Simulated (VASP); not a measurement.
InGaO:

```
In Ga O
1.0
     3.20174   -0.02602    0.02497
    -3.24681    5.38710    0.01355
     0.11158    0.09939   14.36241
In Ga O
4 4 4
Direct
  0.32666 0.31789 0.60019
  0.32280 0.82681 0.59973
  0.66188 0.16757 0.40611
  0.70526 0.65990 0.40417
  0.01692 0.98594 0.08648
  0.00415 0.49972 0.08598
  0.97652 0.99195 0.90385
  0.00021 0.51167 0.91462
  0.31037 0.33149 0.14146
  0.32185 0.82462 0.13660
  0.66118 0.16729 0.86208
  0.68970 0.66317 0.86192
```

The cell was built by a generator and needn't be a form met in nature.

```yaml
Program: VASP 6.6.1
Task: relaxation of cell and atoms
Functional: PBE
Potentials_or_basis: VASP PAW PBE potentials, release 64 (In_d, Ga_d, O)
Cutoff: 520 eV
k_mesh: 4 × 4 × 2
Occupations: gaussian, width 0.15 eV
Spin: no spin polarisation
```

At the start: pressure 1.2 GPa; volume 20.54 Å³/atom.

Q: Where does the relaxation end?

A: Over 24 steps the energy falls by 60.6 meV/atom and the volume is 20.87 Å³/atom (+1.6 %); space group P1 (No. 1, to 0.05 Å).

The path:
```
step  energy change (eV)  largest force (eV/Å)  pressure (GPa)  volume (Å³)
   1              0.0000                1.5809            1.22       246.48
   2             -0.3822                0.5130           -1.14       252.08
   3             -0.3859                0.5967           -0.94       252.64
   4             -0.5575                0.6813           -0.22       249.75
   5             -0.5709                0.8425            0.18       248.90
   6             -0.6596                0.3077            0.05       248.72
   7             -0.6621                0.3698            0.08       248.69
   8             -0.6928                0.2106           -0.36       249.09
   9             -0.7048                0.1890           -0.25       249.38
  10             -0.7032                0.3761           -0.46       249.95
  11             -0.7079                0.2585            0.22       249.59
  12             -0.7217                0.1217           -0.21       251.33
  13             -0.7217                0.1262           -0.26       251.38
  14             -0.7251                0.0872            0.02       250.20
  15             -0.7251                0.0831           -0.04       250.25
  16             -0.7251                0.0867            0.14       250.22
  17             -0.7260                0.1127           -0.31       250.43
  18             -0.7263                0.0656            0.04       250.36
  19             -0.7262                0.0843           -0.10       250.37
  20             -0.7263                0.0684           -0.05       250.37
  21             -0.7272                0.0539            0.38       250.15
  22             -0.7271                0.0498            0.00       250.17
  23             -0.7272                0.0525            0.06       250.16
  24             -0.7278                0.0267           -0.13       250.45
```

Final structure:
```
In Ga O
1.0
     3.08741   -0.00426    0.00419
    -3.08969    5.53213   -0.00839
     0.00019   -0.01349   14.67494
In Ga O
4 4 4
Direct
  0.33068 0.32265 0.61267
  0.31531 0.82271 0.61176
  0.67019 0.16387 0.39381
  0.69945 0.66439 0.39204
  0.99194 0.99341 0.08476
  0.99212 0.49282 0.08508
  0.00388 0.00068 0.91319
  0.00301 0.50018 0.91350
  0.32250 0.32362 0.13529
  0.32171 0.82376 0.13475
  0.67332 0.16999 0.86294
  0.67337 0.66996 0.86340
```

Caveat: the k mesh is coarse (spacing up to 0.58 Å⁻¹), so the values aren't converged.

Cost: the PBE cell relaxation behind this (12 atoms in its input) took 16 min (wall time) on 4 MPI ranks of Intel Xeon Platinum 8259CL (Skylake/Cascade Lake). Launch command: `mpirun -np 4 vasp_std > vasp.out`. The host was shared with other jobs, which can slow a run.
